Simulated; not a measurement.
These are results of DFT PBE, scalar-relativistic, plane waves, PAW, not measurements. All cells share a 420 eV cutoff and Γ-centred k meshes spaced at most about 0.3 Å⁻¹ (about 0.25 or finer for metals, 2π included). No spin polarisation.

Temperature and zero-point effects are left out.

Compare these two cells of ZrB4C, each relaxed at this level.

1.

```xyz
6
Lattice="0.0000 2.9817 2.9817 2.9817 0.0000 2.9817 2.9817 2.9817 0.0000" Properties=species:S:1:pos:R:3 pbc="T T T"
Zr    1.4908    1.4908    1.4908
B     2.1442    3.8192    2.1442
B     3.8192    2.1442    2.1442
B     2.1442    2.1442    3.8192
B     3.8192    3.8192    3.8192
C     0.0000    0.0000    0.0000
```

2.

```xyz
6
Lattice="3.0579 0.0000 0.0000 0.0000 2.3472 3.6770 0.0000 -2.3472 3.6770" Properties=species:S:1:pos:R:3 pbc="T T T"
Zr    1.5290    0.0000    3.1606
B     0.0000    0.0000    6.5724
B     0.0000    1.4404    4.4534
B     0.0000   -1.4404    4.4534
B     1.5290    0.0000    0.2810
C     0.0000    0.0000    5.0232
```

**Question.** Which would you expect to be lower, and how large is the difference?

**Answer.** Cell 2 is lower, by 1.08 eV/atom. Cell 1 has space group F-43m (No. 216), 8.8 Å³/atom and no gap on its mesh; cell 2 has space group Amm2 (No. 38), 8.8 Å³/atom and no gap. The shortest distance is 1.85 Å (B–B) in cell 1 and 1.55 Å (B–C) in cell 2. Cell 1 holds B–B units of three or more atoms (shortest 1.85 Å); cell 2 holds B–B chains (shortest 1.80 Å). Even the lower one lies +0.05 eV/atom against the reference forms of the elements (uncorrected), so neither is stable at this level. In cell 1, Zr has 12 B at 2.50 Å and 4 C at 2.58 Å; B is surrounded by 3 B at 1.85 Å, 3 B at 2.37 Å, 3 C at 2.45 Å and 3 Zr at 2.50 Å; around C lie 12 B at 2.45 Å and 4 Zr at 2.58 Å. In cell 2, Zr has 2 C at 2.41 Å, 6 B at 2.47–2.48 Å, 9 B at 2.81–2.97 Å and 2 Zr at 3.06 Å; B on a site of symmetry mm2 has 1 C at 1.55 Å, 4 B at 1.80–1.86 Å, 2 B at 2.56 Å and 4 Zr at 2.81 Å; C has 3 B at 1.55 Å and 2 Zr at 2.41 Å; 2 more sites not described. Both come from invented guesses.

Cells relaxed within their symmetry can be saddle points.
